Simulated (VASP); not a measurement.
# LaSb in VASP: one cell, several levels of theory

One table from this session's results is given with a row withheld; the runs are named, their logs left out.

Program: VASP 6.6.1. PAW datasets, plane waves. The values are computed, spin-unpolarised, and not measurements.

**The system as given**

The cell comes from an earlier relaxation with r2SCAN in another program.

It is cubic, Fm-3m (No. 225); conventional cell a = 6.563 Å, 35.33 Å³ an atom. La has 6 Sb at 3.28 Å; Sb has 6 La at 3.28 Å.

As a file:

```xyz
2
Lattice="0.0000 3.2814 3.2814 3.2814 0.0000 3.2814 3.2814 3.2814 0.0000" Properties=species:S:1:pos:R:3 pbc="T T T"
La    0.0000    0.0000    0.0000
Sb    3.2814    3.2814    3.2814
```

The first run:

INCAR

```
ENCUT = 520.000000
SIGMA = 0.020000
EDIFF = 1.00e-07
GGA = PE
PREC = Accurate
IBRION = -1
ISIF = 2
ISMEAR = -1
NBANDS = 15
NELM = 120
NSW = 0
LASPH = .TRUE.
LCHARG = .FALSE.
LWAVE = .FALSE.
LREAL = .FALSE.
```

KPOINTS

```
KPOINTS created by Atomic Simulation Environment
0
Gamma
6 6 6
0 0 0
```

KPOINTS_OPT

```
special points
6
Reciprocal
0.0000000000 0.0000000000 0.0000000000 1
0.5000000000 0.0000000000 0.5000000000 1
0.5000000000 0.2500000000 0.7500000000 1
0.3750000000 0.3750000000 0.7500000000 1
0.5000000000 0.5000000000 0.5000000000 1
0.6250000000 0.2500000000 0.6250000000 1
```

POSCAR

```
La Sb
 1.0000000000000000
     0.0000000000000000    3.2813904468896595    3.2813904468896595
     3.2813904468896595    0.0000000000000000    3.2813904468896595
     3.2813904468896595    3.2813904468896595    0.0000000000000000
 La  Sb
   1   1
Cartesian
  0.0000000000000000  0.0000000000000000 -0.0000000000000000
  3.2813904468896595  3.2813904468896595  3.2813904468896595
```

The run uses the recommended PBE PAW datasets (16 valence electrons a neutral cell).

Run with:

```console
mpirun -np 1 vasp_std
```

Steps of the session up to this table: PBE; Single point with r2SCAN; LDA; Single point with PBEsol; PBE+SOC at this geometry.

One table of the session follows, with a row left open; its other results are not shown here.

```
  level  gap (eV)  pressure (GPa)
    PBE         ?               ?
 r2SCAN     -0.17           -0.06
    LDA     -0.38           -3.79
 PBEsol     -0.45           -2.55
PBE+SOC     -0.45           -0.35
```

**Question.** Estimate the row for PBE.

As computed: gap (eV): -0.38; pressure (GPa): -0.32.

A negative gap is an overlap of bands.

No gap over 0.02 eV opens at any of these levels. Leaving spin-orbit runs aside: The pressure is highest with r2SCAN (-0.1 GPa) and lowest with LDA (-3.8 GPa), which orders the cells that they would relax to.

Timing: 5 timed runs behind this (inputs of 2 atoms) took 30 s to 3.3 min of wall time each (median 40 s), on one MPI rank of Intel Xeon Platinum 8488C. Among them: LDA single point, 30 s; PBE single point, 32 s; PBEsol single point, 40 s; r2SCAN single point, 97 s. Launch command of the longest: `mpirun -np 1 vasp_ncl`. The times give a sense of scale, and aren't a controlled comparison. The hosts were shared, so the times are rough.
